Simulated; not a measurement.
# Polymorphs and borrowed structures of HfMg2Se4

HfMg2Se4 was placed in 8 structures, borrowed from other compounds or built from prototypes, and relaxed with PBEsol and then r2SCAN+rVV10, symmetry kept. Energies are static, from a final single point; gaps are the least over its mesh and special points. No spin polarisation and no zero-point or thermal terms; whether a cell exists isn't addressed.

```csv
start,ends in,volume (Å³/atom),"energy, r2SCAN+rVV10 (meV/atom)","gap, r2SCAN+rVV10 (eV)",shaken (PBEsol)
CdGa2S4 type (No. 82),I-4,28.11,64,2.75,returns (7 atoms)
CaY2Te4 type (No. 10),P2/m,22.55,0,0.59,returns (7 atoms)
MgIn2Se4 type (No. 166),R-3m,26.19,43,1.24,returns (7 atoms)
NaMn2O4 type (No. 2),P2/m,22.55,0,0.59,returns (7 atoms)
CdIn2Se4 type (No. 111),P-42m,28.12,67,2.81,returns (7 atoms)
SrAl2Te4 type (No. 97),I422,21.77,396,0.28,falls 278 meV
MnGa2Se4 type (No. 82),I-4,28.11,64,2.75,returns (7 atoms)
ZnIn2Se4 type (No. 121),I-42m,28.49,62,2.88,returns (7 atoms)
```
Energies count from the lowest cell; the last column tells what a randomly displaced small cell does when relaxed without symmetry, which tests only the distortions that fit it.

Of the symmetric cells the lowest is the one started from CaY2Te4 type (No. 10), which ends in P2/m (No. 10), 43 meV an atom below the next (MgIn2Se4 type (No. 166)). Other structures, not tried here, could lie lower.

The start from NaMn2O4 type (No. 2) relaxes into the same structure as CaY2Te4 type (No. 10). The start from CdGa2S4 type (No. 82) relaxes into the same structure as MnGa2Se4 type (No. 82). The cells shaken are PBEsol's, whose volumes can differ from those tabled by ten per cent. The falls are PBEsol's, in meV an atom on the shaken cell's own mesh; a cell that falls isn't a minimum, and its place in the table may change once it distorts.

The cells in order of energy (the first three):
- CaY2Te4 type (No. 10): P2/m, 22.55 Å³ an atom. Around Hf lie 6 Se at 2.60–2.70 Å; around Mg lie 6 Se at 2.60–2.82 Å; around Mg lie 6 Se at 2.69–2.73 Å; around Se lie 2 Hf at 2.70 Å and 3 Mg at 2.73–2.82 Å; around Se lie 3 Mg at 2.60–2.69 Å and 1 Hf at 2.60 Å.
- MgIn2Se4 type (No. 166): R-3m, 26.19 Å³ an atom. Around Hf lie 6 Se at 2.74 Å; around Mg lie 4 Se at 2.46–2.73 Å; around Se lie 4 Mg at 2.46–2.73 Å; around Se lie 3 Hf at 2.74 Å.
- ZnIn2Se4 type (No. 121): I-42m, 28.49 Å³ an atom. Hf has 4 Se at 2.51 Å; Mg has 4 Se at 2.58 Å; Se has 1 Hf at 2.51 Å and 2 Mg at 2.58 Å.

The lowest symmetric cell:
```
Hf Mg Se
1.0
     6.53642    0.00000    0.15869
     0.00000    3.86135    0.00000
    -1.91167    0.00000    6.20640
Hf Mg Se
1 2 4
Direct
  0.50000 0.00000 0.50000
  0.00000 0.00000 0.00000
  0.50000 0.50000 0.00000
  0.75304 0.50000 0.72675
  0.26270 0.00000 0.76294
  0.24696 0.50000 0.27325
  0.73730 0.00000 0.23706
```

Spin-orbit coupling is left out, which matters wherever the heavy atoms make up the band edges.

Wall time of the runs with 7 atoms in the input: r2SCAN+rVV10 single point (8 runs), 26 to 89 s each; PBEsol relaxation (16 runs), 27 s to 4 min each; r2SCAN+rVV10 relaxation (8 runs), 51 s to 2.9 min each. They ran on 4 threads of various Arm Neoverse processors. Launch command: `dft run input.yaml --threads 4 --pin off --max-ram 4608MiB --backend cpu --events-out ev --progress --plain --runs-dir out`. Each time covers all that its run computed. The hosts were shared with other jobs. The program was a development build.
